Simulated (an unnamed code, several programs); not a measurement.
Na3Bi in the BiF3-type structure, relaxed with r2SCAN in the unnamed code (plane waves, PAW): the symmetry is Fm-3m (No. 225, cubic); conventional cell a = 7.604 Å, 27.48 Å³ an atom. Around Na lie 4 Na at 3.29 Å and 4 Bi at 3.29 Å; around Na lie 8 Na at 3.29 Å and 6 Bi at 3.80 Å; around Bi lie 14 Na at 3.29–3.80 Å. The cell was then scaled with its shape and fractional coordinates held. These are computed values for a spin-unpolarised cell that may be hypothetical; none is a measurement.

```csv
V (Å³/atom),E (meV/atom)
25.828,7.47
27.477,0.00
28.301,1.47
29.125,5.74
```

Task: Pass a cubic E = c₀ + c₁u + c₂u² + c₃u³, with u = V − 27.683 Å³, through these points.

Result: c₀ = 0.08, c₁ = +0.865, c₂ = 2.338, c₃ = -0.1490 (meV and Å³).

Task: Where is the minimum, and what bulk modulus follows?

Result: dE/du = 0 at u = -0.182, so V₀ = 27.50 Å³. B = V₀ d²E/dV² = 27.50 × (2c₂ + 6c₃u) = 27.50 × 4.839 = 133 meV/Å³, and 1 meV/Å³ is 0.16022 GPa: 21 GPa. A third-order Birch-Murnaghan fit to all five points gives 27.50 Å³ and 21 GPa.

Task: Predict the energy and the pressure at the withheld volume, 26.652 Å³.

Result: With u = -1.031: E ≈ 1.84 meV and P = −dE/dV ≈ +0.71 GPa. The run gives 1.81 meV and, from its stress, +0.71 GPa.

Time and hardware: 5 of the runs behind this (r2SCAN single point; inputs of 4 atoms) needed 3.4 to 3.9 s of wall time each (median 3.7 s), on 2 threads of Arm Neoverse V1. Launch command: `dft run input.yaml --threads 2 --pin off --max-ram 2764MiB --backend cpu --events-out ev --progress --plain --runs-dir out`. The hosts were shared, and the unnamed code was a development build.
